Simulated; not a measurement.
Computed with DFT PBE, scalar-relativistic, plane waves, PAW. Settings: cutoff 420 eV, Γ-centred meshes spaced at most about 0.3 Å⁻¹, and about 0.25 Å⁻¹ or finer for metals (2π included), Gaussian smearing. No spin polarisation.

Each guess is relaxed in cell and atoms at zero pressure, on a coarse mesh first where it starts far from rest and then on a converged one. The steps can't lower the symmetry of the start, but it can rise. Energies are static (0 K, no zero-point motion).

Two unrelaxed guesses for GeBr:

A.

```cif
data_structure
_symmetry_space_group_name_H-M 'Fm-3m'
_symmetry_Int_Tables_number 225
_cell_length_a 5.8471
_cell_length_b 5.8471
_cell_length_c 5.8471
_cell_angle_alpha 90.000
_cell_angle_beta 90.000
_cell_angle_gamma 90.000
_cell_volume 199.91
loop_
_atom_site_label
_atom_site_type_symbol
_atom_site_symmetry_multiplicity
_atom_site_Wyckoff_symbol
_atom_site_fract_x
_atom_site_fract_y
_atom_site_fract_z
_atom_site_occupancy
Ge1 Ge 4 a 0.00000 0.00000 0.00000 1
Br1 Br 4 b 0.50000 0.00000 0.00000 1
```

B.

```cif
data_structure
_symmetry_space_group_name_H-M 'R-3m:H'
_symmetry_Int_Tables_number 166
_cell_length_a 3.1770
_cell_length_b 3.1770
_cell_length_c 16.1834
_cell_angle_alpha 90.000
_cell_angle_beta 90.000
_cell_angle_gamma 120.000
_cell_volume 141.46
loop_
_atom_site_label
_atom_site_type_symbol
_atom_site_symmetry_multiplicity
_atom_site_Wyckoff_symbol
_atom_site_fract_x
_atom_site_fract_y
_atom_site_fract_z
_atom_site_occupancy
Ge1 Ge 3 a 0.00000 0.00000 0.00000 1
Br1 Br 3 b 0.66667 0.33333 0.83333 1
```

Question: Where do they end, and which end is lower?

Answer: B ends lower, by 156 meV/atom. A: Fm-3m at 25.0 Å³/atom → Fm-3m (rock salt type) at 27.7 Å³/atom; B: R-3m at 23.6 Å³/atom → R-3m at 24.5 Å³/atom. Counting Br atoms around Ge (those within 1.25 times the shortest such distance or 1.15 times the sum of covalent radii, 1.27 where that leaves under three; the shortest distance is added where it exceeds 1.18 times the sum of covalent radii), the end of A and the end of B both have Ge 6 from 3.0 Å. End of A. Conventional cell: a = 6.050 Å. Around Ge lie 6 Br at 3.02 Å; Br has 6 Ge at 3.02 Å. End of B. Conventional cell: a = 3.559 Å, c = 13.405 Å. Around Ge lie 6 Br at 3.04 Å and 6 Ge at 3.56 Å; Br is surrounded by 6 Ge at 3.04 Å and 6 Br at 3.56 Å.

Ends held by symmetry can be saddle points. Neither end is the lowest form computed: that has the nickel arsenide type, space group P6_3/mmc (No. 194) and lies 46 meV/atom below the better end. Even the lowest of the cells shown lies +0.09 eV/atom against the elements. In R-3m, Fm-3m an odd number of electrons in the primitive cell allows no gap without spin; a larger cell or a magnetic state could open one. Some candidate types were left out of the draw beforehand, so a known form may be missing.
